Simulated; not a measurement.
Level of theory: DFT PBE, scalar-relativistic, plane waves, PAW. All cells share a 420 eV cutoff and Γ-centred k meshes spaced at most about 0.3 Å⁻¹ (2π included). No spin polarisation.

The zero of energy is the elements' standard structures at the same level (O₂ as a molecule); no fitted shifts are applied.

All energies are static (0 K, no zero-point motion). The comparison covers the computed candidates alone. Kohn–Sham gaps at this level usually fall short of measured ones.

A search for SiGe₃O₈ gave 5 distinct relaxed structures. Coordination counts O atoms around Ge and Si (those within 1.25 times the shortest such distance or 1.15 times the sum of covalent radii, 1.27 where that leaves under three). Cells relaxed within their symmetry can be saddle points.

Task: What is the best candidate for SiGe₃O₈?

Result: The one with space group P-4 (No. 81), reached from: Si/Ge ordered on a cell of SiO2. It has a = 5.073 Å, c = 7.587 Å, 16.3 Å³/atom, a gap of 3.96 eV on the mesh. Si has 4 O at 1.64 Å; Ge on a site of symmetry 2 is surrounded by 4 O at 1.76–1.77 Å; Ge on a site of symmetry -4 is surrounded by 4 O at 1.76 Å; around O on its first site lie 2 Ge at 1.76–1.77 Å; 1 more site not described. Its energy over the elements is −1.882 eV/atom. It lies below the elements, which doesn't yet make it stable against other compounds or structures. An observed structure of this formula, if there is one, may be missing.

```xyz
12
Lattice="5.0725 0.0000 0.0000 0.0000 5.0725 0.0000 0.0000 0.0000 7.5875" Properties=species:S:1:pos:R:3 pbc="T T T"
Si    2.5363    2.5363    0.0000
Ge    2.5363    0.0000    5.7455
Ge    0.0000    2.5363    1.8420
Ge    0.0000    0.0000    3.7937
O     1.2628    4.3275    4.7757
O     3.7499    1.8745    0.8840
O     4.3275    3.8097    2.8118
O     1.8745    1.3226    6.7035
O     0.7450    1.2628    2.8118
O     3.1980    3.7499    6.7035
O     3.8097    0.7450    4.7757
O     1.3226    3.1980    0.8840
```

Task: How much higher is the P-4m2 structure with 20.3 Å³/atom and coordination Si 4, Ge 4 (reached from: Si/Ge ordered on a cell of SiO2)?

Result: 102 meV/atom. Its gap on the mesh is 3.17 eV.

Task: How much higher is the P1 structure with 16.5 Å³/atom and coordination Si 4, Ge 4 (reached from: Si/Ge ordered on a cell of SiO2)?

Result: 107 meV/atom. Its gap on the mesh is 3.23 eV.
